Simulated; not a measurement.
Computed with an electronic-structure code, DFT PBE, scalar-relativistic, plane waves, PAW. Settings: cutoff 420 eV, Γ-centred meshes spaced at most about 0.3 Å⁻¹, and about 0.25 Å⁻¹ or finer for metals (2π included), Gaussian smearing. No spin polarisation.

The zero of energy is the elements' standard structures at the same level (O₂ as a molecule); no fitted shifts are applied.

All energies are static (0 K, no zero-point motion). Only the structures computed here compete, so a lower one can exist.

A search for NaAl5O2 gave 4 distinct relaxed structures. Coordination counts Al or Na atoms around O (for each partner element, those within 1.25 times its shortest distance or 1.15 times the sum of covalent radii, where it is the nearest in units of that sum or under 1.3). Cells relaxed within their symmetry can be saddle points.

Task: Which structure of NaAl5O2 came out lowest?

Result: The one with space group P-3m1 (No. 164), reached from: a cell proposed by chemical analogy. It has a = 2.898 Å, c = 29.130 Å, 13.2 Å³/atom, no gap on the mesh. Na is surrounded by 6 O at 2.36–2.37 Å and 6 Na at 2.90 Å; Al on a site of symmetry 3m is surrounded by 3 O at 1.98 Å and 9 Al at 2.83–2.90 Å; Al on a site of symmetry -3m is surrounded by 6 O at 1.96 Å; around O on its first site lie 3 Al at 1.98 Å, 3 Na at 2.37 Å, 6 O at 2.90 Å, 1 Al at 3.34 Å and 3 Al at 3.51 Å; 5 more sites not described. Its energy over the elements is −1.15 eV/atom. It lies below the elements, which doesn't yet make it stable against other compounds or structures. An observed structure of this formula, if there is one, may be missing.

```cif
data_structure
_symmetry_space_group_name_H-M 'P 1'
_symmetry_Int_Tables_number 1
_cell_length_a 2.8985
_cell_length_b 2.8985
_cell_length_c 29.1304
_cell_angle_alpha 90.000
_cell_angle_beta 90.000
_cell_angle_gamma 120.000
_cell_volume 211.94
loop_
_atom_site_label
_atom_site_type_symbol
_atom_site_fract_x
_atom_site_fract_y
_atom_site_fract_z
_atom_site_occupancy
Na1 Na 0.66667 0.33333 0.09202 1
Na2 Na 0.33333 0.66667 0.90798 1
Al1 Al 0.33333 0.66667 0.18596 1
Al2 Al 0.00000 0.00000 0.00000 1
Al3 Al 0.66667 0.33333 0.81404 1
Al4 Al 0.00000 0.00000 0.26431 1
Al5 Al 0.00000 0.00000 0.73569 1
Al6 Al 0.66667 0.33333 0.57861 1
Al7 Al 0.00000 0.00000 0.50000 1
Al8 Al 0.33333 0.66667 0.42139 1
Al9 Al 0.66667 0.33333 0.34205 1
Al10 Al 0.33333 0.66667 0.65795 1
O1 O 0.00000 0.00000 0.14967 1
O2 O 0.33333 0.66667 0.03474 1
O3 O 0.66667 0.33333 0.96526 1
O4 O 0.00000 0.00000 0.85033 1
```

Task: How much higher is the P-3m1 structure with 13.3 Å³/atom and coordination O 6 (reached from: a cell proposed by chemical analogy)?

Result: 101 meV/atom. It has no gap on its mesh.

Task: How much higher is the R-3m structure with 13.3 Å³/atom and coordination O 6 (reached from: a cell proposed by chemical analogy)?

Result: 41 meV/atom. It has no gap on its mesh.

Some types were kept out of the candidates beforehand, so the set may lack a known form.
